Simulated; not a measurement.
All numbers below come from an electronic-structure code, DFT PBE, scalar-relativistic, plane waves, PAW. All cells share a 420 eV cutoff and Γ-centred k meshes spaced about 0.3 Å⁻¹ or finer (0.25 for metals, 2π included). Collinear spin where magnetic atoms keep a moment.

All energies are static (0 K, no zero-point motion).

Two forms of In2WSe3 were relaxed alike.

A. (no moments)

```yaml
crystal:
  lattice:
    - [3.48049, 0.00000, 0.00000]
    - [-1.74024, 3.01419, 0.00000]
    - [0.00000, 0.00000, 15.47133]
  atoms:
    - { symbol: In, position: [0.66667, 0.33333, 0.63365] }
    - { symbol: In, position: [0.66667, 0.33333, 0.36635] }
    - { symbol: W, position: [0.00000, 0.00000, 0.00000] }
    - { symbol: Se, position: [0.33333, 0.66667, 0.89512] }
    - { symbol: Se, position: [0.33333, 0.66667, 0.10488] }
    - { symbol: Se, position: [0.00000, 0.00000, 0.50000] }
```

B. (ferromagnetic moments up to 0.9 μB)

```yaml
crystal:
  lattice:
    - [7.64638, 0.00000, 0.00000]
    - [-3.82319, 6.62196, 0.00000]
    - [0.00000, 0.00000, 6.23248]
  atoms:
    - { symbol: In, position: [0.33333, 0.66667, 0.00000] }
    - { symbol: In, position: [0.33333, 0.66667, 0.50000] }
    - { symbol: In, position: [0.66667, 0.33333, 0.50000] }
    - { symbol: In, position: [0.66667, 0.33333, 0.00000] }
    - { symbol: W, position: [0.00000, 0.00000, 0.00000] }
    - { symbol: W, position: [0.00000, 0.00000, 0.50000] }
    - { symbol: Se, position: [0.72925, 0.00000, 0.75000] }
    - { symbol: Se, position: [0.00000, 0.27075, 0.25000] }
    - { symbol: Se, position: [0.27075, 0.00000, 0.25000] }
    - { symbol: Se, position: [0.72925, 0.72925, 0.25000] }
    - { symbol: Se, position: [0.27075, 0.27075, 0.75000] }
    - { symbol: Se, position: [0.00000, 0.72925, 0.75000] }
```

Question: Which is lower in energy, and by how much?

Answer: A is lower, by 102 meV/atom. A has space group P-6m2 (No. 187), 27.1 Å³/atom and no gap on its mesh; B has In and W ordered on nickel arsenide sites, space group P6_3/mcm (No. 193), 26.3 Å³/atom and no gap. Counting Se atoms around In and W (those within 1.25 times the shortest such distance or 1.15 times the sum of covalent radii; the shortest distance is added where it is long for a bond), A has In 3, W 6 and B has In 6 from 3.2 Å, W 6. Their magnetic states differ too. Both come from trial cells of a structure search.

Weakly bound directions are ill-defined at this level, which has no dispersion term (P-6m2), and this can change margins and order among such cells. These runs have no spin–orbit coupling, which can matter for W. The magnetic state reached may not be the lowest. With atoms moved at random, A ended within 5 meV/atom of its own energy, in a cell of lower symmetry. Other cells relaxed within their symmetry can be saddle points. Some structure types and database cells were kept out of the candidates from the start, so a known form may be missing.

Wall time of the runs, where recorded: PBE phonon run, 9.3 min on 3 threads; PBE cell relaxation (2 runs, 6 to 12 atoms), 6 to 13 min each on one thread. They ran on Intel Xeon at 2.7 GHz. Launch command of the longest: `dft run input.yaml --threads 1 --pin off --max-ram 2560MiB --backend cpu --events-out ev --progress --plain --runs-dir out`. Each time covers all that its run computed. The hosts were shared, so the times are rough. The program was a development build.
